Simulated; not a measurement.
**Relaxing titanium (omega (AlB2-type))**

Method: DFT, PBEsol, plane waves (420 eV) with PAW, scalar-relativistic. The PAW files were generated under PBE, with cores re-solved for the functional.

k-point mesh 8×8×11, Fermi-Dirac smearing 0.1 eV, no spin polarisation. Cell and atoms relax.

Starting structure:

```yaml
crystal:
  lattice:
    - [4.6382998794, 0.0, 0.0]
    - [-2.3191499397, 4.0168855259, 0.0]
    - [0.0, 0.0, 2.8432778261]
  atoms:
    - { symbol: Ti, position: [0.0, 0.0, 0.0] }
    - { symbol: Ti, position: [0.3333333333, 0.6666666667, 0.5] }
    - { symbol: Ti, position: [0.6666666667, 0.3333333333, 0.5] }
hamiltonian:
  xc: pbesol
  pseudopotentials:
    kind: paw
    paw:
      Ti: "pseudopotentials/Ti.paw"
basis:
  ecutwfc: 420
  fft_grid_basis: typed
kpoints:
  mp_grid: { grid: [8, 8, 11], shift: [0, 0, 0] }
magnetization:
  spin_polarized: false
scf:
  occupations: { method: fermi_dirac, width: 0.1 }
relax:
  max_steps: 60
  f_tol: 0.01
  cell: {}
```

**Question.** What cell does the relaxation end in?

**Answer.** P6/mmm with a = 4.516 Å, c = 2.799 Å (c/a = 0.620); 16.48 Å³ per atom against 17.66 at the start (-6.7 %).

**Question.** How much energy does the relaxation gain?

**Answer.** 28.6 meV per atom.

The PBEsol relaxation behind this (3 atoms in its input) took 9.2 s of wall time on 2 threads (processor not recorded). The program was a development build.
